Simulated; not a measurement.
Molecular dynamics on a 1×1×1 supercell (4 atoms) of MgHgSe2 (ordering on zincblende), relaxed with r2SCAN. Forces come from PBEsol: constant energy and volume (NVE), velocities drawn at 200 K, steps of 1 fs. Spin polarisation is off, nuclei are classical, and the run is far too short for thermal averages. The structure comes from a prototype and may be hypothetical.

```yaml
crystal:
  lattice:
    - [2.1517927286, 1.2423381111, 6.9521340684]
    - [-2.1517927286, 1.2423381111, 6.9521340684]
    - [0.0, -2.4846762222, 6.9521340684]
  atoms:
    - { symbol: Mg, position: [1.0020960381, 0.0020960381, 0.0020960381] }
    - { symbol: Hg, position: [0.4989411465, 0.4989411465, 0.4989411465] }
    - { symbol: Se, position: [0.3707036789, 0.3707036789, 0.3707036789] }
    - { symbol: Se, position: [0.8782591366, 0.8782591366, 0.8782591366] }
kpoints:
  mp_grid: { grid: [4, 4, 4] }
hamiltonian:
  xc: pbesol
scf:
  occupations: { method: fermi_dirac, width: 0.02 }
md:
  ensemble: nve
  temperature: 200
  timestep: 1.0
  n_steps: 40
  initial_velocities: maxwell_boltzmann
  seed: 1148
```

Command: `dft run input.yaml --threads 4 --pin off --max-ram 3686MiB --backend cpu --events-out ev --progress --plain --runs-dir out`. It took 48 s on 4 threads of Arm Neoverse V2, on a shared host; peak host memory 0.53 GiB.

```tsv
step	t (fs)	T (K)	free energy F from step 0 (meV/atom)	kinetic energy (meV/atom)	largest force (eV/Å)
0	0	200	0.0	19.4	0.09
1	1	199	0.1	19.3	0.13
2	2	197	0.3	19.1	0.16
3	3	194	0.6	18.8	0.20
4	4	191	0.9	18.5	0.24
5	5	187	1.2	18.1	0.27
6	6	183	1.7	17.7	0.31
7	7	178	2.2	17.2	0.35
8	8	172	2.7	16.7	0.39
9	9	166	3.3	16.1	0.42
10	10	160	3.9	15.5	0.46
11	11	153	4.6	14.8	0.50
12	12	146	5.2	14.1	0.53
13	13	139	6.0	13.4	0.57
14	14	131	6.7	12.7	0.60
15	15	123	7.4	12.0	0.64
16	16	116	8.2	11.2	0.67
17	17	108	8.9	10.5	0.70
18	18	101	9.6	9.8	0.73
19	19	94	10.3	9.1	0.76
20	20	87	11.0	8.4	0.78
21	21	80	11.6	7.8	0.81
22	22	75	12.2	7.2	0.83
23	23	69	12.7	6.7	0.85
24	24	65	13.1	6.3	0.87
25	25	61	13.5	5.9	0.88
26	26	57	13.9	5.5	0.89
27	27	55	14.1	5.3	0.90
28	28	53	14.3	5.1	0.91
29	29	52	14.4	5.0	0.91
30	30	52	14.4	5.0	0.91
31	31	52	14.3	5.1	0.91
32	32	53	14.2	5.2	0.91
33	33	55	14.0	5.4	0.90
34	34	58	13.8	5.6	0.89
35	35	61	13.5	5.9	0.88
36	36	65	13.1	6.3	0.87
37	37	69	12.7	6.7	0.85
38	38	74	12.2	7.2	0.83
39	39	79	11.7	7.7	0.81
40	40	84	11.2	8.2	0.79
```

The temperature starts at 200 K, is lowest at step 30 (52 K, 30 fs) and ends at 84 K. The atoms start on their lattice sites with kinetic energy alone, so much of it first passes into potential energy. The conserved energy stays within 0.01 meV an atom. By the last step the atoms have moved 0.05 Å in the root mean square, the drift of the whole cell taken out, 0.07 Å at most.

Positions (Å) and forces (eV/Å) at step 40:
```
Mg   2.151   1.268   6.959    -0.055   0.117   0.502
Hg   0.016  -0.019  10.388    -0.112   0.017   0.057
Se  -0.011   0.050   7.720     0.035  -0.130   0.223
Se  -0.030  -0.009  18.385     0.132  -0.004  -0.782
```
